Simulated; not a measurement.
## GdAlO3: relaxation

Launch command:

```bash
dft run input.yaml --threads 2 --pin off --max-ram 4096MiB --backend cpu --events-out ev --progress --plain --runs-dir out
```

The input file (plane waves):

```yaml
crystal:
  lattice:
    - [2.68892875, 1.55245825, 4.36337699]
    - [-2.68892875, 1.55245825, 4.36337699]
    - [0.0, -3.10490741, 4.36337699]
  atoms:
    - { symbol: O, position: [0.7943, 0.7057, 0.25] }
    - { symbol: O, position: [0.25, 0.7943, 0.7057] }
    - { symbol: O, position: [0.7057, 0.25, 0.7943] }
    - { symbol: O, position: [0.2057, 0.2943, 0.75] }
    - { symbol: O, position: [0.75, 0.2057, 0.2943] }
    - { symbol: O, position: [0.2943, 0.75, 0.2057] }
    - { symbol: Gd, position: [0.25, 0.25, 0.25] }
    - { symbol: Gd, position: [0.75, 0.75, 0.75] }
    - { symbol: Al, position: [0.0, 0.0, 0.0] }
    - { symbol: Al, position: [0.5, 0.5, 0.5] }
  symmetry: { detect: false, time_reversal: true }
kpoints:
  mp_grid: { grid: [4, 4, 4], shift: [0, 0, 0] }
magnetization:
  spin_polarized: true
scf:
  occupations: { method: fermi_dirac }
  lower_state_search: "off"
hamiltonian:
  pseudopotentials: { kind: paw }
  xc: pbe
basis:
  ecutwfc: 420
  fft_grid_basis: typed
relax:
  max_steps: 60
output:
  forces: true
  stress: true
  eigenvalues: true
  bader: true
  populations: true
  elf: true
  write_potential: true
  volumetric_format: npy
  dos:
    e_range: [-12, 8]
    de: 0.05
    projected: { site_lists: { Al: [Al], Gd: [Gd], O: [O] } }
  write_density: true
checkpoint:
  read: saved_state
```

Origin of the cell: a known structure type with other elements, at an estimated volume, so it need not be a known compound.

The smearing width isn't typed, so it takes its default of 0.1 eV.

The saved state is a converged single point of the same cell, with its larger moments on Gd7 down, Gd8 up.

The program first moved the atoms by about 0.01 Å at random, to leave a saddle point that the symmetry would hold.

Steps:

```tsv
step	ΔF (meV/atom)	max force component (eV/Å)	SCF iterations	step was
1	0.0	0.535	8	accepted
2	-15.3	0.383	6	accepted
3	-26.1	0.025	8	accepted
4	-26.1	0.035	7	accepted
5	-26.1	0.001	7	accepted
6	-26.2	0.003	7	accepted
7	-26.2	0.002	4	accepted
8	-26.2	0.003	5	accepted
9	-26.2	0.007	6	accepted
10	-25.6	0.258	10	rejected
11	-26.2	0.037	10	accepted
12	-26.5	0.113	8	accepted
13	-26.8	0.128	6	accepted
14	-27.9	0.008	6	accepted
15	-27.9	0.007	4	accepted
```

Step 1, with forces in eV/Å:

```xyz
10
Lattice="2.689 1.552 4.363 -2.689 1.552 4.363 0.000 -3.105 4.363" Properties=species:S:1:pos:R:3:forces:R:3 pbc="T T T" step=1
O     0.239    1.543    7.634    0.471    0.249    0.140
O    -1.462   -0.561    7.640   -0.348    0.348    0.020
O     1.221   -0.974    7.639   -0.097   -0.535    0.084
O    -0.237   -1.546    5.462   -0.496   -0.056   -0.049
O     1.470    0.574    5.461    0.236   -0.416   -0.019
O    -1.226    0.992    5.453    0.296    0.348    0.031
Gd   -0.009    0.000    3.267    0.027   -0.003    0.012
Gd   -0.007    0.007    9.818    0.022   -0.038   -0.024
Al   -0.006   -0.001    0.008    0.112    0.092   -0.137
Al    0.009    0.002    6.549   -0.223    0.011   -0.058
```

Step 2, with forces in eV/Å:

```xyz
10
Lattice="2.689 1.552 4.363 -2.689 1.552 4.363 0.000 -3.105 4.363" Properties=species:S:1:pos:R:3:forces:R:3 pbc="T T T" step=2
O     0.295    1.549    7.636    0.363    0.104    0.090
O    -1.496   -0.513    7.638   -0.197    0.301    0.044
O     1.196   -1.027    7.639   -0.161   -0.381    0.080
O    -0.296   -1.545    5.462   -0.383   -0.062   -0.051
O     1.497    0.526    5.462    0.171   -0.328   -0.016
O    -1.198    1.039    5.453    0.237    0.298    0.024
Gd   -0.004    0.002    3.270    0.011   -0.006    0.002
Gd   -0.004    0.000    9.810    0.025    0.016    0.040
Al   -0.005    0.002    0.009    0.076    0.047   -0.130
Al    0.006    0.003    6.552   -0.141    0.010   -0.083
```

Step 3, with forces in eV/Å:

```xyz
10
Lattice="2.689 1.552 4.363 -2.689 1.552 4.363 0.000 -3.105 4.363" Properties=species:S:1:pos:R:3:forces:R:3 pbc="T T T" step=3
O     0.373    1.555    7.640    0.023    0.004   -0.002
O    -1.536   -0.448    7.634   -0.015    0.016   -0.003
O     1.153   -1.099    7.641   -0.010   -0.025   -0.002
O    -0.375   -1.548    5.455   -0.021    0.003    0.002
O     1.535    0.455    5.461    0.009   -0.021    0.003
O    -1.155    1.106    5.454    0.017    0.022    0.002
Gd   -0.003    0.002    3.275    0.003    0.005    0.001
Gd    0.001    0.005    9.821   -0.006   -0.005   -0.004
Al   -0.001    0.004    0.002    0.001    0.000    0.001
Al   -0.001    0.004    6.548   -0.001    0.001    0.001
```

Step 4, with forces in eV/Å:

```xyz
10
Lattice="2.689 1.552 4.363 -2.689 1.552 4.363 0.000 -3.105 4.363" Properties=species:S:1:pos:R:3:forces:R:3 pbc="T T T" step=4
O     0.379    1.555    7.640   -0.011   -0.005    0.000
O    -1.539   -0.444    7.634    0.012    0.002    0.012
O     1.151   -1.104    7.641    0.002    0.013    0.004
O    -0.380   -1.547    5.455    0.003   -0.005   -0.001
O     1.537    0.451    5.462   -0.006    0.010   -0.010
O    -1.152    1.111    5.455   -0.010   -0.011   -0.006
Gd   -0.001    0.006    3.276   -0.016   -0.032   -0.005
Gd   -0.002    0.002    9.819    0.035    0.031    0.009
Al   -0.001    0.004    0.003   -0.006    0.002   -0.002
Al   -0.001    0.004    6.548   -0.003   -0.005   -0.002
```

Step 11, with forces in eV/Å:

```xyz
10
Lattice="2.689 1.552 4.363 -2.689 1.552 4.363 0.000 -3.105 4.363" Properties=species:S:1:pos:R:3:forces:R:3 pbc="T T T" step=11
O     0.359    1.525    7.681    0.029   -0.001    0.014
O    -1.552   -0.475    7.597   -0.037    0.015   -0.032
O     1.140   -1.121    7.640    0.018   -0.004   -0.003
O    -0.361   -1.518    5.414   -0.030    0.010   -0.017
O     1.551    0.483    5.498    0.022   -0.019    0.033
O    -1.143    1.129    5.456   -0.001    0.000    0.006
Gd   -0.012   -0.015    3.275    0.014    0.019    0.004
Gd    0.011    0.022    9.821   -0.020   -0.022   -0.011
Al   -0.001    0.004    0.002    0.003   -0.007    0.003
Al   -0.001    0.003    6.547    0.003    0.009    0.002
```

Step 12, with forces in eV/Å:

```xyz
10
Lattice="2.689 1.552 4.363 -2.689 1.552 4.363 0.000 -3.105 4.363" Properties=species:S:1:pos:R:3:forces:R:3 pbc="T T T" step=12
O     0.339    1.468    7.757    0.032    0.015    0.019
O    -1.559   -0.532    7.550   -0.096    0.005   -0.110
O     1.137   -1.158    7.615    0.067    0.024    0.004
O    -0.340   -1.463    5.338   -0.035    0.012   -0.028
O     1.560    0.539    5.545    0.047   -0.017    0.113
O    -1.143    1.166    5.481   -0.014   -0.039    0.006
Gd   -0.020   -0.049    3.276    0.043    0.097   -0.006
Gd    0.020    0.056    9.822   -0.063   -0.101   -0.018
Al   -0.001    0.005    0.002    0.009   -0.025    0.011
Al   -0.001    0.002    6.547    0.011    0.029    0.008
```

Step 13, with forces in eV/Å:

```xyz
10
Lattice="2.689 1.552 4.363 -2.689 1.552 4.363 0.000 -3.105 4.363" Properties=species:S:1:pos:R:3:forces:R:3 pbc="T T T" step=13
O     0.327    1.441    7.795   -0.015    0.031   -0.006
O    -1.567   -0.562    7.520   -0.075   -0.006   -0.104
O     1.136   -1.173    7.605    0.057    0.034    0.021
O    -0.328   -1.435    5.300    0.012   -0.013   -0.002
O     1.567    0.569    5.575    0.034   -0.002    0.108
O    -1.142    1.182    5.491   -0.014   -0.046   -0.011
Gd   -0.023   -0.062    3.274    0.038    0.126   -0.030
Gd    0.024    0.069    9.822   -0.057   -0.128    0.012
Al   -0.001    0.005    0.002    0.006   -0.028    0.007
Al   -0.001    0.002    6.547    0.014    0.031    0.004
```

Step 15, with forces in eV/Å:

```xyz
10
Lattice="2.689 1.552 4.363 -2.689 1.552 4.363 0.000 -3.105 4.363" Properties=species:S:1:pos:R:3:forces:R:3 pbc="T T T" step=15
O     0.278    1.426    7.821   -0.002   -0.001    0.004
O    -1.595   -0.598    7.459   -0.003   -0.004   -0.007
O     1.117   -1.169    7.636    0.003    0.005    0.005
O    -0.279   -1.418    5.275    0.002    0.001   -0.004
O     1.593    0.605    5.637    0.004    0.004    0.007
O    -1.119    1.176    5.460    0.000   -0.006   -0.004
Gd   -0.034   -0.055    3.274   -0.001   -0.002   -0.001
Gd    0.032    0.062    9.821    0.001    0.002    0.001
Al   -0.001    0.004    0.003   -0.002    0.001    0.000
Al   -0.001    0.004    6.548   -0.001    0.001    0.000
```

* Free energy lowered by: 27.9 meV/atom
* Final pressure: -5.54 GPa
* Relaxation steps listed: 15
* Site moments at the end (small spheres, which read low): Gd7 -6.8, Gd8 +6.8 μB
* Total moment: 0.00 μB

Caveats: f shells without a U or exact exchange are poorly placed; no spin-orbit coupling, though heavy elements are present; the SCF threshold is looser than advised for a stress; the program displaced the start to leave a saddle point.

It ran for 4 min on 2 threads of Intel(R) Xeon(R) 6975P-C (Granite Rapids), on a shared host, peak memory 0.76 GiB, from a saved density.
